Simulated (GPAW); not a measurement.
C:

```
C
1.0
     2.61972    0.00000    0.00000
     0.00000    2.61972    0.00000
     0.00000    0.00000    2.61972
C
3
Direct
  0.00000 0.50000 0.50000
  0.50000 0.00000 0.50000
  0.50000 0.50000 0.00000
```

The cell was built by a generator and needn't be a form met in nature.

- Program: GPAW 26.7.0
- Task: relaxation of cell and atoms
- Functional: BLYP
- Potentials or basis: PAW data sets generated in the run's folder for this functional
- Cutoff: 800 eV
- Basis: pw
- k mesh: 10 × 10 × 10
- Occupations: fermi-dirac, width 0.05 eV
- Spin: no spin polarisation

At the start: pressure 19.2 GPa; volume 5.99 Å³/atom.

Question: How do energy, volume and symmetry change on relaxing?

Answer: Over 3 steps the energy falls by 42.5 meV/atom and the volume is 6.69 Å³/atom (+11.6 %); space group Pm-3m (No. 221, to 0.05 Å).

The path:
```
step  energy change (eV)  largest force (eV/Å)  pressure (GPa)  volume (Å³)
   1              0.0000                0.0000           19.22        17.98
   2             -0.0225                0.0000           17.25        18.16
   3             -0.1274                0.0000            0.15        20.07
```

Final structure:
```xyz
3
Lattice="2.7175 0.0000 0.0000 0.0000 2.7175 0.0000 0.0000 0.0000 2.7175" Properties=species:S:1:pos:R:3 pbc="T T T"
C     0.0000    1.3588    1.3588
C     1.3588    0.0000    1.3588
C     1.3588    1.3588    0.0000
```

Caveat: the real-space grid changes only in steps as the cell moves.

Cost: the BLYP cell relaxation behind this (3 atoms in its input) needed 33 s of wall time on one thread of Arm Neoverse V2. The host was shared with other jobs, which can slow a run.
